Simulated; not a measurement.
CoP: equation of state with PBE

The system is CoP.

```
Co P
1.0
     0.00000    2.31079    2.31079
     2.31079    0.00000    2.31079
     2.31079    2.31079    0.00000
Co P
1 1
Direct
  0.50000 0.50000 0.50000
  0.00000 0.00000 0.00000
```

The cell was built by a generator and needn't be a form met in nature.

- Program: an electronic-structure code
- Task: equation of state
- Functional: PBE
- Potentials or basis: built-in PAW
- Cutoff: 420 eV
- Density cutoff: 1680 eV
- k mesh: 10 × 10 × 10
- Occupations: fermi-dirac, width 0.05 eV
- Spin: collinear spin, ferromagnetic start
- Starting moments: [2.0, 0.0] μB

```
Equilibrium volume                      : 12.34 Å³/atom
Bulk modulus                            : 172 GPa
Pressure derivative of the bulk modulus : 4.6
```

Energy against volume, from the lowest point:
```csv
volume (Å³/atom),energy (meV/atom)
11.599,26.75
11.845,11.42
12.092,2.74
12.339,0.00
12.586,2.58
12.833,9.89
13.079,21.44
```

All runs of the series together: 10 s on 2 threads of Intel(R) Xeon(R) 6975P-C (Granite Rapids), with other jobs on the host.
